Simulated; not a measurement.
A free-standing Janus 1T monolayer of TiSeTe, relaxed with r2SCAN. In-plane lattice: a = 3.683 Å, b = 3.683 Å, γ = 120.0°; thickness between the outer nuclei 3.19 Å. Around Ti lie 3 Se at 2.53 Å and 3 Te at 2.80 Å; around Se lie 3 Ti at 2.53 Å; around Te lie 3 Ti at 2.80 Å.

```yaml
crystal:
  lattice:
    - [3.68316, 0.00000, 0.00000]
    - [-1.84158, 3.18971, 0.00000]
    - [0.00000, 0.00000, 30.76255]
  atoms:
    - { symbol: Ti, position: [0.00000, 0.00000, 0.29729] }
    - { symbol: Se, position: [0.33333, 0.66667, 0.34212] }
    - { symbol: Te, position: [0.66667, 0.33333, 0.23827] }
```
Two periodic directions, a and b.

The questions ask for values computed with a plane-wave code on this geometry. Values at 0 K without nuclear motion; no magnetic order is allowed, and the phase may be a hypothetical one.

Given (12×12×1 mesh): With PBE the bands overlap by 0.30 eV (counted from 1, band 22 peaks at Γ and band 23 bottoms out at M): no gap.

(1) What does PBE+SOC give for the gap (12×12×1 mesh)?

(2) What does r2SCAN give for the gap (12×12×1 mesh)?

(3) Roughly how does the cost of the PBE+SOC run (12×12×1) compare with r2SCAN's (12×12×1)?

(4) What do these levels agree on?

Results:

(1) PBE+SOC gives no gap: the lowest nominally empty band dips 0.30 eV below the top of the last filled one (its bottom at M, the top at Γ), so the cell is a metal or semimetal at this level.

(2) r2SCAN gives no gap: the lowest nominally empty band dips 0.25 eV below the top of the last filled one (its bottom at M, the top at Γ), so the cell is a metal or semimetal at this level.

(3) About 2.1 times as much (4 core-minutes against 2 core-minutes, on 4 threads of Intel(R) Xeon(R) Processor @ 2.50GHz (Skylake/Cascade Lake), on a shared host).

(4) No level opens a gap, but no hybrid is among them, and semilocal functionals can close a real gap.

Only the levels marked +SOC include spin-orbit coupling.

For some runs the program warns that the potential is rough where the density is thin, which bears on empty states near the vacuum.
